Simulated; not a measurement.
Input

```yaml
crystal:
  lattice:
    - [3.087336306, 0.0, 0.0]
    - [0.0, 3.087336306, 0.0]
    - [0.0, 0.0, 3.087336306]
  atoms:
    - { symbol: Pd, position: [0.0, 0.0, 0.0], spin: 0.5 }
    - { symbol: Pd, position: [0.5, 0.5, 0.5], spin: -0.5 }
hamiltonian:
  xc: rpbe
  pseudopotentials:
    kind: paw
    paw:
      Pd: "pseudopotentials/Pd.paw"
basis:
  ecutwfc: 420
  fft_grid_basis: typed
kpoints:
  mp_grid: { grid: [10, 10, 10], shift: [0, 0, 0] }
magnetization:
  spin_polarized: true
scf:
  occupations: { method: fermi_dirac, width: 0.05 }
relax:
  max_steps: 60
  f_tol: 0.01
  cell: {}
output:
  write_density: true
  write_potential: true
  elf: true
  volumetric_format: npy
```

Output

```
Engine: dft, x86_64-unknown-linux-gnu
Pseudopotentials: kind: paw
Pseudopotential: Pd, paw, valence charge 18, recommended cutoff 420 eV (normal) 
Functional definition: RPBE
  parameter kappa = 0.804
  parameter beta = 0.06672455060314922
  exchange = rpbe_x(kappa = kappa, mu = beta*pi^2/3)
  correlation = pbe_c(beta = beta)
Crystal: 2 atoms, lattice volume = 29.427 Å³
Basis set: ecut = 420 eV, 587 PW (Γ), exchange–correlation on 48×48×48 points (8 copies of the dense FFT grid, shifted against one another)
Bands: 23, of which v1, the nominal top of the filled ones, is band 18 counted from 1 (17 counted from 0)
Symmetry: 48 space group operations
Space group: Pm-3m (ITA 221), of the structure as read, at distance tolerance 3.1e-5 Å
Magnetic group: BNS 221.97 (UNI 1599), of the structure as read, at distance tolerance 3.1e-5 Å
k-points: 56 of 1000
Non-local potential: Pd, projectors of the file, l = 0: 2, l = 1: 2, l = 2: 2, l = 3: 1
PAW form: soft (Blöchl's): semilocal exchange-correlation on the pseudo side does not see the compensation charge
PAW frozen core: Pd, regenerated for the run's functional, and the local potential with it (the file was generated under x = pbe(κ = 0.804, μ = 0.2195149727645171), c = pbe(β = 0.06672455060314922))
PAW one-centre angular grid: Pd, 590 points (default); XC on 64 Gauss nodes
Initial density: superposition of atomic densities (chi_scale 0.1, normalization cell)
Starting moments: Σ|m| = 1 μB on 2 of 2 sites
Starting magnetic order: antiferromagnet; a translation exchanges its spin sublattices: spin-degenerate at every k-point
Initial wavefunctions: pseudopotential atomic-orbital guess
Functional: x = rpbe, c = pbe(β = 0.06672455060314922)
SCF iter   1: F=—  HF=-13962.438438 eV  |F-HF|=—  |Δ(HF+E_count)|=         —  Δρ=7.72e-2 (↑7.72e-2 ↓7.72e-2)  dr2=5.91e0  dr2_m=2.10e-1  M=0.000 μB ∫|m|=0.231 μB  β_m=0.30  ethr=3.10e-3  ⟨swp⟩=5.4  Hψ=5413  notcnv=0
SCF iter   2: F=—  HF=-13961.460115 eV  |F-HF|=—  |Δ(HF+E_count)|=   9.78e-1  Δρ=4.88e-2 (↑4.88e-2 ↓4.88e-2)  dr2=2.16e0  dr2_m=1.25e-1  M=0.000 μB ∫|m|=0.174 μB  β_m=0.30  ethr=3.10e-3  ⟨swp⟩=2.6  Hψ=2552  notcnv=0  defer=19
SCF iter   3: F=—  HF=-13960.939431 eV  |F-HF|=—  |Δ(HF+E_count)|=   5.21e-1  Δρ=2.10e-2 (↑2.10e-2 ↓2.10e-2)  dr2=7.32e-2  dr2_m=7.56e-2  M=0.000 μB ∫|m|=0.126 μB  β_m=0.30  ethr=3.10e-3  ⟨swp⟩=2.1  Hψ=2087  notcnv=0  defer=19
SCF iter   4: F=—  HF=-13960.961440 eV  |F-HF|=—  |Δ(HF+E_count)|=   2.20e-2  Δρ=1.29e-2 (↑1.29e-2 ↓1.29e-2)  dr2=3.12e-3  dr2_m=4.43e-2  M=0.000 μB ∫|m|=0.097 μB  β_m=0.30  ethr=2.03e-4  ⟨swp⟩=2.0  Hψ=2889  notcnv=0  defer=23
SCF iter   5: F=—  HF=-13960.967677 eV  |F-HF|=—  |Δ(HF+E_count)|=   6.24e-3  Δρ=9.88e-3 (↑9.88e-3 ↓9.88e-3)  dr2=2.36e-4  dr2_m=2.60e-2  M=0.000 μB ∫|m|=0.074 μB  β_m=0.30  ethr=8.68e-6  ⟨swp⟩=2.0  Hψ=1781  notcnv=0  defer=23
...
basis re-selected at this cell: Δ(F+E_penalty+E_count) = -7.776e-4 eV, ΔP = -0.048 GPa vs the last step (what re-selecting the basis moved, of the pressure what is left beyond the Pulay correction that the steps carried, after the strain that the cell walked since its last selection, with what the two solves' SCF thresholds leave and, on support functions, any second-order correction that the steps lacked; it is no measure of the basis error at this ecutwfc). This SCF's stress stands 4.85e-2 GPa from its target on what of the cell is left free (relax.cell.stress_tol is 5.00e-2 GPa) and its largest allowed force component is 6.83e-46 eV/Å (relax.f_tol is 1.00e-2 eV/Å): within both
SCF converged after 7 iterations
Magnetization: 0.0000 μB (18.0000 up, 18.0000 down)
Absolute magnetization: 0.0000 μB (∫|ρ↑−ρ↓|, with the PAW one-centre terms)
Spin contamination: 0.0000 ħ² per cell (⟨S²⟩ above its minimum at these occupations)
Per-site moments (μB) at R_I (Å): [(4.612877680565494e-10, 1.1317172001874507), (-4.612877680565494e-10, 1.1317172001874507)]
Free energy (F): -13961.069688 eV
Harris-Foulkes:  -13961.069688 eV  (|F-HF|=1.82e-12)
Internal energy: -13961.047038 eV  (E = F + TS)
E sigma→0 (E₀):  -13961.058363 eV
Entropy (-TS):   -0.022650 eV (-11.325 meV/atom)
Fermi energy:    17.983492 eV
--- Per-component energies (eV) ---
  E_band       = -327.850022
  E_kinetic    = 1025.977209
  E_local      = -3708.311231  (includes V_loc(G=0)·N_el)
  E_nonlocal   = 433.189753
  E_hartree    = 1500.624225
  E_xc         = -336.798310
  E_vxc        = -421.759047  (∫ρ·V_xc dr)
  E_paw        = -7516.022293  (= ΣΔE_a)
  E_vpaw       = -658.195581  (= ΣTr[D̂ρ^β])
  E_aug_tail   = 0.000414  (compensation charges beyond the density's cutoff)
  E_ewald      = -5359.489121
  E_core_change = -0.217683  (= ΣΔE_core)
  E_smearing   = -0.022650  (= −TS)
  E_closure    = 0.000000  (closes the sum)
  Σ components = -13961.069688   (vs F -13961.069688, Δ=0.00e0)
--- Forces (eV/Å), atoms counted from 1 ---
  atom   1  Pd     0.00000000    -0.00000000    -0.00000000
  atom   2  Pd     0.00000000    -0.00000000     0.00000000
  max |Σ_I F_I| component: 1.76e-29 eV/Å
--- Stress (GPa, compression-positive) ---
       -0.048486      -0.000000      -0.000000
       -0.000000      -0.048486      -0.000000
       -0.000000      -0.000000      -0.048486
  P = ⅓ Tr σ = -0.0485 GPa (-0.485 kbar)
--- Band table (eV; the first three rows and the last of 112) ---
  k-point 0 ↑: bands = ["-65.8666", "-65.7913", "-31.6592", "-31.6592", "-31.6592", "-31.4208", "-31.4208", "-31.4208", "11.4679", "13.3499", "13.3499", "15.3691", "15.3691", "15.3691", "17.1424", "17.1424", "18.1838", "18.1838", "18.1838", "27.0239", "27.0239", "27.0239", "34.4919"]
  k-point 1 ↑: bands = ["-65.8646", "-65.7930", "-31.6576", "-31.6531", "-31.6531", "-31.4310", "-31.4264", "-31.4264", "11.6488", "13.4299", "13.4591", "15.3741", "15.3741", "15.4297", "17.0347", "17.1837", "17.9854", "17.9854", "18.1047", "26.0544", "27.4378", "27.4378", "34.5208"]
  k-point 2 ↑: bands = ["-65.8587", "-65.7977", "-31.6519", "-31.6355", "-31.6355", "-31.4592", "-31.4426", "-31.4426", "12.1687", "13.6652", "13.7546", "15.4015", "15.4015", "15.6075", "16.7268", "17.3042", "17.4977", "17.4977", "17.8788", "24.0759", "28.5642", "28.5642", "34.2199"]
  k-point 55 ↓: bands = ["-65.8219", "-65.8219", "-31.5773", "-31.5773", "-31.5773", "-31.5773", "-31.5773", "-31.5773", "14.8216", "14.8216", "14.8216", "14.8216", "14.8216", "14.8216", "17.3868", "17.3868", "17.3868", "17.3868", "26.4098", "26.4098", "27.1185", "27.1185", "27.1185"]
--- Relaxed structure (4 steps of the walk, 4 accepted, 1 SCFs on fresh bases) ---
  F+E_penalty+E_count = -13961.06968848 eV   max|allowed force component| = 6.828e-46 eV/Å   (the final SCF, on the basis selected at the relaxed cell)
  cell:  # Å, volume = 31.7944 Å³
    - [3.167986570544263, 5.617295671129437e-35, 3.6913657267422018e-34]
    - [5.617295671129437e-35, 3.1679865705442625, 1.925929944387236e-34]
    - [3.6913657267422018e-34, 2.5679065925163143e-34, 3.167986570544263]
  atoms:
    - { symbol: Pd, position: [0.0, 0.0, 0.0] }
    - { symbol: Pd, position: [0.5, 0.5, 0.5] }
```

Cost: the RPBE relaxation behind this (2 atoms in its input) took 8.4 s of wall time on 2 threads of Intel Xeon Platinum 8488C (Sapphire Rapids). The host was shared, so the time is rough. The program was a development build.
